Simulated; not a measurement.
# YbP: input and output

Input file of the program:

```yaml
crystal:
  lattice:
    - [3.904863, 0.0, 0.0]
    - [-2.044961, 3.359728, 0.0]
    - [0.0, 0.0, 21.868165]
  atoms:
    - { symbol: Yb, position: [0.457614, 0.567831, 0.021833], spin: 1.0 }
    - { symbol: Yb, position: [0.08372, 0.926947, 0.1808], spin: 1.0 }
    - { symbol: Yb, position: [0.865232, 0.347442, 0.331429], spin: 1.0 }
    - { symbol: P, position: [0.763889, 0.238562, 0.115683], spin: 0.0 }
    - { symbol: P, position: [0.448104, 0.604443, 0.247189], spin: 0.0 }
    - { symbol: P, position: [0.025955, 0.859896, 0.40779], spin: 0.0 }
kpoints:
  mp_grid: { grid: [5, 5, 1], shift: [0.0, 0.0, 0.0] }
magnetization:
  spin_polarized: true
scf:
  occupations: { method: fermi_dirac }
  lower_state_search: "off"
  max_iter: 200
hamiltonian:
  pseudopotentials: { kind: paw }
  xc: r2scan
  hubbard:
    projectors: all-electron-ortho-atomic
    sites: [{ species: Yb, l: f, u_eff: 4.76 }]
basis:
  ecutwfc: 500
  fft_grid_basis: typed
output:
  forces: true
  stress: true
  eigenvalues: true
  bader: true
  populations: true
  elf: true
  write_potential: true
  volumetric_format: npy
  dos:
    e_range: [-12, 8]
    de: 0.05
    projected: { site_lists: { P: [P], Yb: [Yb] } }
    method: { smearing: { sigma: 0.1, scheme: gaussian } }
checkpoint:
  read: saved_state
```

The run starts from an earlier solution of this cell. Magnetic state (reached from a saved solution, and it need not be the lowest): Yb2 up, Yb3 up, P6 up.

Output (shortened):

```
SCF iter   1: F=-43696.9145 eV  Δρ=3.33e-3  dr2=3.21e-2  dr2_τ=8.75e-4  dr2_m=6.76e-3  M=2.525 μB ∫|m|=3.350 μB
SCF iter   2: F=-43695.1459 eV  Δρ=3.60e-3  dr2=1.90e0  dr2_τ=4.15e-2  dr2_m=5.37e-3  M=2.553 μB ∫|m|=3.445 μB  κ⁻¹=1.0e0(r=1)
SCF iter   3: F=-43696.9472 eV  Δρ=2.01e-3  dr2=9.41e-3  dr2_τ=2.32e-2  dr2_m=2.16e-3  M=2.525 μB ∫|m|=3.326 μB  defer=44  κ⁻¹=1.9e-3(r=2)
SCF iter   4: F=-43696.9564 eV  Δρ=1.49e-3  dr2=1.98e-3  dr2_τ=1.17e-2  dr2_m=9.98e-4  M=2.523 μB ∫|m|=3.333 μB  defer=44  κ⁻¹=3.2e-4(r=3)
SCF iter   5: F=-43696.9575 eV  Δρ=1.16e-3  dr2=1.81e-3  dr2_τ=6.69e-3  dr2_m=5.29e-4  M=2.514 μB ∫|m|=3.334 μB  defer=44  κ⁻¹=8.5e-5(r=4)
SCF iter   6: F=-43696.9596 eV  Δρ=7.59e-4  dr2=2.14e-4  dr2_τ=1.50e-3  dr2_m=2.84e-4  M=2.512 μB ∫|m|=3.335 μB  defer=44
SCF iter   7: F=-43696.9597 eV  Δρ=4.00e-4  dr2=1.02e-3  dr2_τ=5.30e-4  dr2_m=4.89e-5  M=2.497 μB ∫|m|=3.332 μB  defer=44  κ⁻¹=1.0e0(r=1)
SCF iter   8: F=-43696.9516 eV  Δρ=3.73e-4  dr2=9.26e-3  dr2_τ=3.43e-4  dr2_m=4.29e-5  M=2.501 μB ∫|m|=3.348 μB  defer=44  κ⁻¹=5.7e-2(r=2)
SCF iter   9: F=-43696.9592 eV  Δρ=2.61e-4  dr2=1.60e-3  dr2_τ=1.99e-4  dr2_m=2.41e-6  M=2.497 μB ∫|m|=3.335 μB  defer=44  κ⁻¹=7.7e-3(r=3)
SCF iter  10: F=-43696.9601 eV  Δρ=2.99e-4  dr2=7.73e-4  dr2_τ=7.03e-5  dr2_m=3.34e-5  M=2.490 μB ∫|m|=3.338 μB  defer=44  κ⁻¹=2.6e-3(r=4)
…
SCF iter  34: F=-43696.9607 eV  Δρ=5.83e-6  dr2=1.86e-7  dr2_τ=1.31e-10  dr2_m=2.13e-8  M=2.484 μB ∫|m|=3.336 μB  κ⁻¹=7.3e-5(r=8)
SCF iter  35: F=-43696.9607 eV  Δρ=5.01e-6  dr2=1.24e-7  dr2_τ=1.31e-10  dr2_m=1.56e-8  M=2.484 μB ∫|m|=3.336 μB  κ⁻¹=1.6e-4(r=8)
SCF iter  36: F=-43696.9607 eV  Δρ=3.71e-6  dr2=6.87e-8  dr2_τ=1.27e-10  dr2_m=8.24e-9  M=2.484 μB ∫|m|=3.336 μB  κ⁻¹=1.7e-4(r=8)
SCF iter  37: F=-43696.9607 eV  Δρ=1.81e-6  dr2=1.87e-8  dr2_τ=1.13e-10  dr2_m=1.31e-9  M=2.484 μB ∫|m|=3.336 μB  κ⁻¹=1.8e-4(r=8)
SCF iter  38: F=-43696.9607 eV  Δρ=2.00e-6  dr2=3.97e-8  dr2_τ=3.63e-10  dr2_m=1.57e-9  M=2.483 μB ∫|m|=3.336 μB  κ⁻¹=1.8e-4(r=8)
SCF iter  39: F=-43696.9607 eV  Δρ=1.40e-5  dr2=8.85e-7  dr2_τ=3.09e-10  dr2_m=1.29e-7  M=2.483 μB ∫|m|=3.335 μB  κ⁻¹=5.7e-5(r=8)
SCF iter  40: F=-43696.9607 eV  Δρ=1.28e-5  dr2=7.23e-7  dr2_τ=4.06e-10  dr2_m=1.06e-7  M=2.483 μB ∫|m|=3.335 μB  κ⁻¹=3.9e-5(r=8)
SCF iter  41: F=-43696.9607 eV  Δρ=4.91e-6  dr2=1.04e-7  dr2_τ=3.87e-10  dr2_m=1.46e-8  M=2.483 μB ∫|m|=3.335 μB  κ⁻¹=3.8e-5(r=8)
SCF iter  42: F=-43696.9607 eV  Δρ=1.35e-5  dr2=9.30e-7  dr2_τ=6.44e-10  dr2_m=1.16e-7  M=2.482 μB ∫|m|=3.334 μB  κ⁻¹=1.3e-4(r=8)
SCF iter  43: F=-43696.9607 eV  Δρ=2.55e-6  dr2=1.93e-8  dr2_τ=5.05e-10  dr2_m=3.12e-9  M=2.482 μB ∫|m|=3.334 μB
Magnetization: 2.4823 μB (44.7411 up, 42.2589 down)
Absolute magnetization: 3.3384 μB (∫|ρ↑−ρ↓|, with the PAW one-centre terms)
Spin contamination: 0.4530 ħ² per cell (⟨S²⟩ above its minimum at these occupations)
Per-site moments (μB) at R_I (Å): [(-0.0388, 1.2327), (0.9660, 1.0600), (0.9636, 1.0045), (-0.0432, 1.0662), (0.0217, 1.0600), (0.4631, 1.0045)]
Free energy (F): -43696.9607 eV
Harris-Foulkes:  -43696.9607 eV  (|F-HF|=3.57e-7)
Internal energy: -43696.8494 eV  (E = F + TS)
E sigma→0 (E₀):  -43696.9050 eV
Entropy (-TS):   -0.1113 eV (-18.557 meV/atom)
Fermi energy:    2.9036 eV
--- Per-component energies (eV) ---
  E_band       = -788.3302
  E_kinetic    = 1309.4582
  E_local      = -76515.7093  (includes V_loc(G=0)·N_el)
  E_nonlocal   = 1645.4917
  E_hartree    = 36651.7508
  E_xc         = -673.4285
  E_vxc        = -905.1765  (∫ρ·V_xc dr)
  E_hubbard    = 0.5950  (on-site DFT+U / exact-exchange correction)
  E_vhub       = -94.1190  (the Hubbard potential's part of the band-sum identity)
  E_paw        = -23767.9889  (= ΣΔE_a)
  E_vpaw       = 415.7325  (= ΣTr[D̂ρ^β])
  E_aug_tail   = 0.0000  (compensation charges beyond the density's cutoff)
  E_vtau       = 52.4773  (kinetic-family band-sum trace: ∫τ·v_τ [+ j·A + Jᵃ·Aᵃ] dr)
  E_ewald      = 17650.7066
  E_core_change = 2.2751  (= ΣΔE_core)
  E_smearing   = -0.1113  (= −TS)
--- Forces (eV/Å), atoms counted from 1 ---
  atom   1  Yb    -0.1235     0.0293     1.6354
  atom   2  Yb     1.0634    -0.0959     0.0213
  atom   3  Yb    -0.2891    -2.1631    -0.9236
  atom   4  P     -0.2849     0.3715    -2.5987
  atom   5  P     -0.1426     0.1521     1.4560
  atom   6  P     -0.2234     1.7060     0.4096
--- Stress (GPa, compression-positive) ---
        0.6760       0.0256      -0.8008
        0.0252       1.6314       0.5208
       -0.8010       0.5206      -0.5264
  P = ⅓ Tr σ = 0.5937 GPa (5.937 kbar)
--- Löwdin populations: 6 sites ---
  site symbol       q [e]    m [muB]
     0     Yb     23.7423    -0.2954
     1     Yb     23.9777     0.9498
     2     Yb     23.8666     0.9611
     3      P      5.1324    -0.0524
     4      P      5.0991     0.0477
     5      P      4.9256     0.8645
  spilling = 0.0029 (of n_electrons = 87.0000)
```

Origin: a slab in vacuum, so it need not be a known compound. Caveats: the exchange-correlation potential is rough where the density is thin; the k mesh is coarse if the cell is a metal; atoms or cell far from equilibrium; stress is the mean over slab and vacuum.

Timing: the run behind this (6 atoms in its input) needed 13 min of wall time on one thread (processor not recorded). The program was a development build.
